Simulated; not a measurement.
Equation of state of ruthenium, bcc

Level of theory: DFT, PBEsol, plane waves (420 eV) with PAW, scalar-relativistic. The PAW files were generated under PBE, with cores re-solved for the functional.

The cell is scaled uniformly from the relaxed one, with fractional coordinates and shape fixed. Energies are extrapolated to zero smearing, pressures are those at the given smearing. Magnetic state: spin not included.

```csv
V (Å³/atom),E − E₀ (meV/atom),P (GPa)
12.113,240.9,53.88
12.664,97.1,31.71
13.214,21.5,14.10
13.765,0.0,0.12
14.316,21.4,-10.96
14.866,76.9,-19.71
15.417,159.1,-26.58
```

Fit a third-order Birch-Murnaghan equation.

V₀ = 13.74 Å³/atom, B₀ = 313 GPa, B₀′ = 4.8.

Cost: 7 timed runs behind this (PBEsol equation of state) took 0.63 to 0.94 s of wall time each (median 0.89 s), on 2 threads of Intel Xeon 6975P-C (Granite Rapids). The hosts were shared with other jobs. The program was a development build.
